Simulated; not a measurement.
**As started on a B site in zincblende BAs, 64 atoms, charge −2**

These are results of an electronic-structure code, DFT, PBEsol, PAW, plane waves, not measurements.

Command:

```sh
dft run in.yaml --threads 8 --pin off --max-ram 118750MiB --runs-dir r --events-out ev --progress --plain --backend cuda --devices 0,
```

The input less its lattice and atoms:

```yaml
crystal:
  symmetry: { detect: false }
kpoints:
  mp_grid: { grid: [1, 1, 1], shift: [0.25, 0.25, 0.25] }
hamiltonian:
  xc: pbesol
total_charge: -2
scf:
  occupations: { method: fermi_dirac, width: 0.01 }
relax:
  f_tol: 0.03
  max_steps: 80
  escape_saddle: false
  adjacent_minimum: "off"
output:
  forces: true
  eigenvalues: true
  populations: true
  charged_corrections: { epsilon: 9.8 }
```

Start:

```xyz
64
Lattice="9.5358 0.0000 0.0000 0.0000 9.5358 0.0000 0.0000 0.0000 9.5358" Properties=species:S:1:pos:R:3 pbc="T T T"
B     9.5154    9.5306    0.0488
B     0.0002    0.0039    4.7954
B     0.0113    4.7288    0.0070
B     0.0357    4.7727    4.7660
B     4.7901    0.0261    0.0108
B     4.7712    0.0143    4.7725
B     4.7784    4.7362    9.5256
B     2.3747    2.3661    0.0487
B     2.3584    2.3692    4.7715
B     2.3880    7.1264    0.0097
B     2.4430    7.1707    4.7929
B     7.1500    2.3796    0.0231
B     7.1478    2.3975    4.7641
B     7.1237    7.1209    9.5351
B     7.1262    7.1169    4.7624
B     2.4093    0.0096    2.3535
B     2.3946    0.0147    7.1782
B     2.3978    4.8016    2.4094
B     2.3972    4.8351    7.1754
B     7.1480    9.5324    2.3473
B     7.1529    0.0318    7.1535
B     7.1634    4.7865    2.3739
B     7.1707    4.7769    7.1278
B     0.0414    2.3996    2.4053
B     0.0318    2.3903    7.1602
B     0.0257    7.1583    2.3758
B     9.5249    7.1489    7.1122
B     4.7536    2.3715    2.3936
B     4.7361    2.3768    7.1095
B     4.7850    7.1535    2.3989
B     4.7588    7.1318    7.1719
As    4.7357    4.7771    4.7834
As    1.1557    1.1909    1.1852
As    1.1841    1.1523    5.9789
As    1.1900    5.9618    1.1822
As    1.2207    5.9826    5.9931
As    5.9618    1.1976    1.1809
As    6.0055    1.1610    5.9805
As    5.9382    5.9404    1.1687
As    5.9463    5.9866    5.9166
As    3.5707    3.5775    1.1911
As    3.5533    3.5478    5.9645
As    3.6115    8.3691    1.1956
As    3.5753    8.3450    5.9335
As    8.3434    3.5429    1.1970
As    8.3689    3.5605    5.9445
As    8.3494    8.3447    1.2065
As    8.3405    8.3724    5.9593
As    3.5477    1.1449    3.5694
As    3.5844    1.2062    8.3451
As    3.5681    5.9288    3.5802
As    3.5568    5.9485    8.3293
As    8.3316    1.1840    3.5896
As    8.3122    1.1550    8.3498
As    8.3686    5.9575    3.5821
As    8.3307    5.9546    8.3401
As    1.1686    3.5850    3.5616
As    1.1506    3.5948    8.3731
As    1.1857    8.3841    3.5494
As    1.2046    8.3564    8.3232
As    5.9605    3.5796    3.5964
As    5.9325    3.5598    8.3697
As    5.9871    8.3302    3.5806
As    5.9623    8.3525    8.3514
```

Steps:

```tsv
step	energy less the first (eV)	largest force component (eV/Å)
start	0.000	5.847
1	-4.286	2.439
2	-5.469	0.442
3	-5.536	0.281
4	-5.567	0.041
5	-5.569	0.021
```

A structure on the way, about -5.47 eV from the start:

```
B As
1.0
     9.53576    0.00000    0.00000
     0.00000    9.53576    0.00000
     0.00000    0.00000    9.53576
B As
31 33
Direct
  0.99965 0.99964 0.99991
  0.99837 0.99904 0.49944
  0.99858 0.49870 0.99930
  0.99979 0.50017 0.50081
  0.49877 0.99906 0.99984
  0.49992 0.00052 0.50111
  0.50026 0.50035 0.00086
  0.25040 0.24956 0.00104
  0.24686 0.24577 0.50069
  0.24976 0.74880 0.00013
  0.24708 0.75450 0.50040
  0.74995 0.24882 0.00047
  0.75514 0.24578 0.50021
  0.75020 0.74995 0.99903
  0.75067 0.75040 0.49779
  0.25051 0.00055 0.25044
  0.24979 0.99943 0.74953
  0.24815 0.50091 0.24654
  0.24671 0.50029 0.75525
  0.75031 0.00028 0.24895
  0.75010 0.99931 0.74916
  0.75551 0.50045 0.24505
  0.75183 0.49804 0.75150
  0.00071 0.25048 0.25039
  0.99942 0.24961 0.75024
  0.99938 0.74968 0.24995
  0.99829 0.74914 0.74964
  0.50004 0.24719 0.24739
  0.49941 0.24433 0.75704
  0.50016 0.75660 0.24431
  0.49725 0.75134 0.75136
  0.48837 0.49521 0.49737
  0.12648 0.12529 0.12567
  0.12348 0.12315 0.62580
  0.12370 0.62523 0.12355
  0.12739 0.62592 0.62632
  0.62582 0.12335 0.12363
  0.62660 0.12667 0.62671
  0.62722 0.62686 0.12593
  0.63714 0.63594 0.63702
  0.37639 0.37573 0.12619
  0.35666 0.35442 0.65104
  0.37467 0.87806 0.12226
  0.37509 0.87547 0.62549
  0.87721 0.37523 0.12268
  0.87539 0.37499 0.62605
  0.87527 0.87526 0.12522
  0.87584 0.87555 0.62466
  0.37628 0.12648 0.37645
  0.37496 0.12150 0.87878
  0.35937 0.65006 0.35539
  0.37534 0.62506 0.87590
  0.87772 0.12323 0.37564
  0.87491 0.12507 0.87505
  0.87555 0.62536 0.37545
  0.87628 0.62452 0.87677
  0.12770 0.37606 0.37633
  0.12396 0.37518 0.87826
  0.12398 0.87708 0.37616
  0.12613 0.87452 0.87542
  0.64724 0.36024 0.35975
  0.62666 0.37498 0.87677
  0.62628 0.87651 0.37472
  0.62559 0.87675 0.87661
```

End:

```
B As
1.0
     9.53576    0.00000    0.00000
     0.00000    9.53576    0.00000
     0.00000    0.00000    9.53576
B As
31 33
Direct
  0.00062 0.00036 0.00068
  0.99752 0.99874 0.49922
  0.99754 0.49885 0.99932
  0.00049 0.50100 0.50143
  0.49931 0.99906 0.99969
  0.50001 0.00106 0.50115
  0.50001 0.50069 0.00145
  0.25098 0.24923 0.00179
  0.24683 0.24370 0.50249
  0.25011 0.74899 0.00028
  0.24637 0.75525 0.49934
  0.75122 0.24841 0.00178
  0.75557 0.24552 0.50086
  0.75080 0.74938 0.99918
  0.75151 0.74967 0.49835
  0.25105 0.00153 0.24958
  0.25018 0.99974 0.74931
  0.24715 0.50214 0.24417
  0.24618 0.49920 0.75570
  0.75134 0.00137 0.24873
  0.75074 0.99899 0.74956
  0.75566 0.50071 0.24564
  0.75168 0.49803 0.75004
  0.00247 0.25118 0.25139
  0.99936 0.24895 0.75035
  0.99949 0.75011 0.24921
  0.00055 0.74876 0.74904
  0.50035 0.24755 0.24770
  0.50231 0.24193 0.75875
  0.50228 0.75844 0.24213
  0.49801 0.75055 0.75082
  0.47473 0.49535 0.49739
  0.12707 0.12599 0.12622
  0.12240 0.12151 0.62542
  0.12261 0.62510 0.12201
  0.12928 0.62478 0.62499
  0.62545 0.12362 0.12393
  0.62700 0.12529 0.62630
  0.62707 0.62616 0.12529
  0.63480 0.63383 0.63419
  0.37640 0.37666 0.12616
  0.35422 0.34647 0.65739
  0.37547 0.87918 0.12162
  0.37549 0.87602 0.62450
  0.87774 0.37538 0.12445
  0.87661 0.37526 0.62508
  0.87547 0.87572 0.12476
  0.87583 0.87475 0.62487
  0.37650 0.12611 0.37708
  0.37557 0.12119 0.87961
  0.35575 0.65584 0.34781
  0.37546 0.62429 0.87642
  0.87778 0.12427 0.37567
  0.87540 0.12458 0.87602
  0.87670 0.62490 0.37556
  0.87597 0.62462 0.87517
  0.13012 0.37824 0.37856
  0.12360 0.37538 0.87904
  0.12379 0.87858 0.37567
  0.12654 0.87531 0.87571
  0.64573 0.36161 0.36148
  0.62692 0.37490 0.87792
  0.62689 0.87762 0.37517
  0.62566 0.87596 0.87620
```

The run converged.

Time: 6.1 s of wall time on one NVIDIA GB300 with 8 processor threads, on a host shared with other runs; peak host memory 1.9 GiB.

(1) How much energy did the relaxation gain, and which atom moved most?

The run had no spin, and a state with a moment may lie lower. The one k point has no symmetry partners, which can distort the end along one axis.

## Answers

(1) 5.57 eV in 5 steps, from a start with small random displacements; atom 51 (As) moved 0.45 Å, the median atom 0.04 Å (drift of the whole cell removed).
